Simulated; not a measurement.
All numbers below come from DFT PBE+D3(BJ), scalar-relativistic, plane waves, PAW. Settings: cutoff 420 eV, Γ-centred meshes spaced at most about 0.3 Å⁻¹, and about 0.25 Å⁻¹ or finer for metals (2π included), Gaussian smearing. No spin polarisation in the final relaxations.

All energies are static (0 K, no zero-point motion).

Two relaxed structures of BeSi:

A.

```
Be Si
1.0
     3.62113   -1.75092    0.00000
     3.62113    1.75092    0.00000
    -2.14691    0.00000    4.08660
Be Si
2 2
Direct
  0.32538 0.32538 0.69449
  0.67462 0.67462 0.30551
  0.65593 0.65593 0.78471
  0.34407 0.34407 0.21529
```

B.

```
Be Si
1.0
     3.81669    0.00000    0.00000
    -1.90835    3.30535    0.00000
     0.00000    0.00000    4.62778
Be Si
2 2
Direct
  0.33333 0.66667 0.75000
  0.66667 0.33333 0.25000
  0.66667 0.33333 0.75000
  0.33333 0.66667 0.25000
```

**Question.** Which would you expect to be lower, and how large is the difference?

**Answer.** A is lower, by 0.35 eV/atom. A has space group C2/m (No. 12), 13.0 Å³/atom and no gap on its mesh; B has space group P6_3/mmc (No. 194), 14.6 Å³/atom and no gap. A holds Si–Si nets (shortest 2.52 Å); in B the shortest Si–Si distance is 3.20 Å. The denser one is the lower, and pressure would at first widen the difference. Even the lower one lies +0.29 eV/atom against the reference forms of the elements (uncorrected), so neither is stable at this level. In A, Be has 5 Si at 2.23–2.34 Å, 2 Be at 2.38 Å and 1 Be at 2.78 Å; around Si lie 5 Be at 2.23–2.34 Å and 3 Si at 2.52–2.55 Å. In B, Be is surrounded by 5 Si at 2.20–2.31 Å; around Si lie 5 Be at 2.20–2.31 Å. Both come from invented guesses.

Cells relaxed within their symmetry can be saddle points. The C2/m cell of BeSi came from shaking the P6_3/mmc one.

Of two of the runs behind this (PBE+D3(BJ) cell relaxation; inputs of 4 atoms), the shorter took 18 s of wall time and the longer 4.7 min, on one thread of Arm Neoverse V2. Launch command: `dft run input.yaml --threads 1 --pin off --max-ram 2048MiB --backend cpu --events-out ev --progress --plain --runs-dir out`. The hosts were shared, so the times are rough. The program was a development build.
